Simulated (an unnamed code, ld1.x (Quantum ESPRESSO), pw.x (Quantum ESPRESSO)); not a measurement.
Equation-of-state test of one RRKJ potential (S (Z = 16))

ld1.x (Quantum ESPRESSO) 7.5 input, shortened:

```
&input
   title='S', zed=16., rel=1, dft='PW', iswitch=3,
   config='[Ne] 3s2 3p4 3d-2'
 /
 &inputp
   pseudotype=2, tm=.false., lloc=0,
   nlcc=.true., new_core_ps=.true., rcore=0.80
 /
3
3P  2  1   4.00   0.00  1.15  1.15  0.0
3D  3  2  -2.00   0.35  1.15  1.15  0.0
3S  1  0   2.00   0.00  1.35  1.35  0.0
 &test
   configts(1)='3s2 3p4'
 /
```

Atomic tests: cutoffs needed: 80 Ry and 100 Ry (the cutoffs (Ry, on a coarse ladder) from which the occupation-weighted sum of valence levels, in a spherical-Bessel basis at the reference potential, stays within 10 and 1 mRy of its value at 400 Ry); ghost test: no extra level below or beside the all-electron valence levels (p, d, s, f tested) (spherical-Bessel basis up to 400 Ry, 20 bohr box); largest excitation error: +133 meV (all-electron minus pseudo) for 3s2 3p0, out of 7 test configurations.

Crystal test: diamond S in pw.x 7.5, no spin, 8³ k-points, Fermi–Dirac smearing 0.01 Ry, cutoffs 120/480 Ry. The reference is all-electron LAPW (unnamed code) with the same functional, mesh and smearing; V0 and B0 come from Birch–Murnaghan fits to the pressures at five volumes. Errors are pseudo minus all-electron; Δ is the rms difference of the E(V) curves that follow from these fits, minima aligned, over ±6 % about the mean V0. Mesh and smearing are coarse, so the numbers serve the comparison and aren't converged zero-temperature values; the lattice is a test structure that the element need not adopt.

```csv
V (Å³/atom),P all-electron (GPa),P pseudo (GPa)
21.261,2.97,2.74
21.820,1.40,1.19
22.380,0.01,-0.20
22.939,-1.24,-1.44
23.499,-2.36,-2.54
```

All-electron: a0 = 5.636 Å (V0 = 22.38 Å³/atom), B0 = 52.8 GPa.

Pseudopotential: mean pressure error (GPa): -0.21; a0 (Å): 5.629; a0 error (%): -0.13; B0 error (%): +0.6; Δ (meV/atom): 1.0.

Task: At the middle volume, how do free energy and pressure move when the wave cutoff is lowered (ecutrho kept at four times it)?

Result:

| cutoff (Ry) | shift of F (meV/atom) | shift of P (GPa) |
| --- | --- | --- |
| 54 | +1001.0 | -14.18 |
| 72 | +256.5 | -8.30 |
| 96 | +11.1 | -0.87 |

Input at the middle volume:

```
&control
  calculation='scf', prefix='x', pseudo_dir='./', outdir='./tmp', tstress=.true., disk_io='none'
/
&system
  ibrav=0, nat=2, ntyp=1, ecutwfc=120, ecutrho=480, nbnd=14,
  occupations='smearing', smearing='fd', degauss=0.01
/
&electrons
  conv_thr=1e-09, mixing_beta=0.4, electron_maxstep=70
/
ATOMIC_SPECIES
S 1.0 S.UPF
CELL_PARAMETERS angstrom
  0.00000000 2.81808028 2.81808028
  2.81808028 0.00000000 2.81808028
  2.81808028 2.81808028 0.00000000
ATOMIC_POSITIONS crystal
S 0.0000 0.0000 0.0000
S 0.2500 0.2500 0.2500
K_POINTS automatic
8 8 8 0 0 0
```

```bash
pw.x < S.scf.in > S.scf.out
```

Lines of the output:

```
Message from routine setup:
     using ibrav=0 with symmetry is DISCOURAGED, use correct ibrav instead
     lattice parameter (alat)  =       7.5313  a.u.
     unit-cell volume          =     302.0555 (a.u.)^3
     number of electrons       =        12.00
     number of Kohn-Sham states=           14
     kinetic-energy cutoff     =     120.0000  Ry
     charge density cutoff     =     480.0000  Ry
     scf convergence threshold =      1.0E-09
     Exchange-correlation= PW
     number of k points=    29  Fermi-Dirac smearing, width (Ry)=  0.0100
     iteration #  1     ecut=   120.00 Ry     beta= 0.40
     total energy              =     -68.98972047 Ry
     estimated scf accuracy    <       0.00250541 Ry
     iteration #  2     ecut=   120.00 Ry     beta= 0.40
     total energy              =     -68.98949379 Ry
     estimated scf accuracy    <       0.00076324 Ry
     iteration #  3     ecut=   120.00 Ry     beta= 0.40
     total energy              =     -68.98952753 Ry
     estimated scf accuracy    <       0.00000189 Ry
     iteration #  4     ecut=   120.00 Ry     beta= 0.40
     total energy              =     -68.98953020 Ry
     estimated scf accuracy    <       0.00000021 Ry
     iteration #  5     ecut=   120.00 Ry     beta= 0.40
     total energy              =     -68.98953017 Ry
     estimated scf accuracy    <       0.00000014 Ry
     iteration #  6     ecut=   120.00 Ry     beta= 0.40
     total energy              =     -68.98953020 Ry
     estimated scf accuracy    <       0.00000001 Ry
     iteration #  7     ecut=   120.00 Ry     beta= 0.40
     the Fermi energy is     5.1983 ev
!    total energy              =     -68.98953020 Ry
     estimated scf accuracy    <          4.4E-11 Ry
     smearing contrib. (-TS)   =      -0.00749245 Ry
     The total energy is F=E-TS. E is the sum of the following terms:
     one-electron contribution =      -0.42488357 Ry
     hartree contribution      =       5.64120280 Ry
     xc contribution           =     -37.78330230 Ry
     ewald contribution        =     -36.41505469 Ry
     convergence has been achieved in   7 iterations
          total   stress  (Ry/bohr**3)                   (kbar)     P=       -1.99
     Message from routine punch:
     Nothing written, as per user request (disk_io='none')
```

The run at the middle volume (29 k-points, 7 iterations) took about 35 s on one core of a shared host (Neoverse-V2, 96 threads, 742 GiB, load 38).
